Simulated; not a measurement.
Theory: DFT PBE, scalar-relativistic, plane waves, PAW. All cells share a 420 eV cutoff and Γ-centred k meshes spaced about 0.3 Å⁻¹ or finer (0.25 for metals, 2π included). No spin polarisation.

Relaxed structures of TeW, with energies over the first row. Coordination counts Te atoms around W (those within 1.25 times the shortest such distance or 1.15 times the sum of covalent radii, 1.27 where that leaves under three).

```json
{"#": "1", "form": "P4/nmm", "sites": "Te 2c; W 2a", "V (Å³/atom)": "28.6", "coordination": "W 4", "ΔE (meV/atom)": "0"}
{"#": "2", "form": "R-3m", "sites": "Te 6c; W 6c", "V (Å³/atom)": "24.7", "coordination": "W 3", "ΔE (meV/atom)": "114"}
```

A further structure, relaxed alike:

```
CELL_PARAMETERS angstrom
9.55730 0.00000 0.00000
-4.77865 8.27686 0.00000
0.00000 0.00000 4.56237
ATOMIC_POSITIONS crystal
Te 0.72786 0.61164 0.25000
Te 0.11622 0.72786 0.75000
Te 0.88378 0.27214 0.25000
Te 0.38836 0.11622 0.25000
Te 0.27214 0.38836 0.75000
Te 0.61164 0.88378 0.75000
W 0.05438 0.87173 0.25000
W 0.81736 0.94562 0.25000
W 0.12827 0.18265 0.25000
W 0.87173 0.81736 0.75000
W 0.18265 0.05438 0.75000
W 0.94562 0.12827 0.75000
```

Question: Where does it fall in the ranking, and at what energy?

Answer: It is the lowest, 312 meV/atom below row 1, with space group P6_3/m (No. 176) and 30.1 Å³/atom. Counting Te atoms around W, this cell and row 1 both have W 4. Around Te lie 4 W at 2.86–2.87 Å; around W lie 6 W at 2.69–2.76 Å and 4 Te at 2.86–2.87 Å.

Weakly bound directions are ill-defined at this level, which has no dispersion term (P6_3/m, P4/nmm, R-3m), and this can change margins and order among such cells. Spin–orbit coupling, which can matter for Te and W, is left out. With atoms moved at random, the further cell came back. Row 1 and row 2 had no clear such test and can be saddle points. Some candidate types were left out of the draw beforehand, so a known form may be missing.

Cost: 3 of the runs behind this (PBE cell relaxation; inputs of 4 to 12 atoms) took 81 s to 6.2 min of wall time each, on one thread of Intel Xeon 6975P-C (Granite Rapids). Launch command: `dft run input.yaml --threads 1 --pin off --max-ram 2560MiB --backend cpu --events-out ev --progress --plain --runs-dir out`. The hosts were shared with other jobs. The program was a development build.
